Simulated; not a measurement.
Level of theory: DFT PBE, scalar-relativistic, plane waves, PAW. Settings: cutoff 420 eV, Γ-centred meshes spaced at most about 0.3 Å⁻¹, and about 0.25 Å⁻¹ or finer for metals (2π included), Gaussian smearing. Spin is collinear in cells that carry moments; the others ran without spin or lost their moments.

Temperature and zero-point effects are left out.

Two relaxed structures of ScGa₃Te:

A. (no moments)

```yaml
crystal:
  lattice:
    - [5.34914, 0.00000, 0.00000]
    - [0.00000, 5.34914, 0.00000]
    - [0.00000, 0.00000, 5.34914]
  atoms:
    - { symbol: Sc, position: [0.50000, 0.50000, 0.50000] }
    - { symbol: Ga, position: [0.50000, 0.00000, 0.00000] }
    - { symbol: Ga, position: [0.00000, 0.50000, 0.00000] }
    - { symbol: Ga, position: [0.00000, 0.00000, 0.50000] }
    - { symbol: Te, position: [0.00000, 0.00000, 0.00000] }
```

B. (parallel moments up to 0.5 μB)

```yaml
crystal:
  lattice:
    - [5.34061, 0.00000, 0.00000]
    - [0.00000, 5.34061, 0.00000]
    - [0.00000, 0.00000, 5.34061]
  atoms:
    - { symbol: Sc, position: [0.50000, 0.50000, 0.50000] }
    - { symbol: Ga, position: [0.00000, 0.50000, 0.50000] }
    - { symbol: Ga, position: [0.50000, 0.00000, 0.50000] }
    - { symbol: Ga, position: [0.50000, 0.50000, 0.00000] }
    - { symbol: Te, position: [0.00000, 0.00000, 0.00000] }
```

Question: Which placement of the atoms is lower in energy, and by how much?

Answer: B is lower, by 247 meV/atom. The two share one framework of sites and differ in which element sits where. A has the antiperovskite type, space group Pm-3m (No. 221), 30.6 Å³/atom and no gap on its mesh; B has the antiperovskite type, space group Pm-3m (No. 221), 30.5 Å³/atom and no gap. Counting Ga or Sc atoms around Te (for each partner element, those within 1.25 times its shortest distance or 1.15 times the sum of covalent radii, where it is the nearest in units of that sum or under 1.3; the shortest distance is added where it is long for a bond), A has Te 6 and B has Te 12 from 3.8 Å. Their magnetic states differ too, which can make part of the margin. Even the lower one lies +0.45 eV/atom against the reference forms of the elements (uncorrected), so neither is stable at this level. In A, Sc has 12 Ga at 3.78 Å; Ga is surrounded by 2 Te at 2.67 Å, 4 Sc at 3.78 Å and 8 Ga at 3.78 Å; Te is surrounded by 6 Ga at 2.67 Å. In B, around Sc lie 6 Ga at 2.67 Å; Ga has 2 Sc at 2.67 Å, 4 Te at 3.78 Å and 8 Ga at 3.78 Å; Te has 12 Ga at 3.78 Å (long contacts). Both come from invented guesses. The lowest form computed isn't among them: it has space group P6/mmm (No. 191), 30.4 Å³/atom and lies 0.60 eV/atom below the best shown.

These runs have no spin–orbit coupling, which can matter for Te. Another magnetic order may lie lower. Cells relaxed within their symmetry can be saddle points.
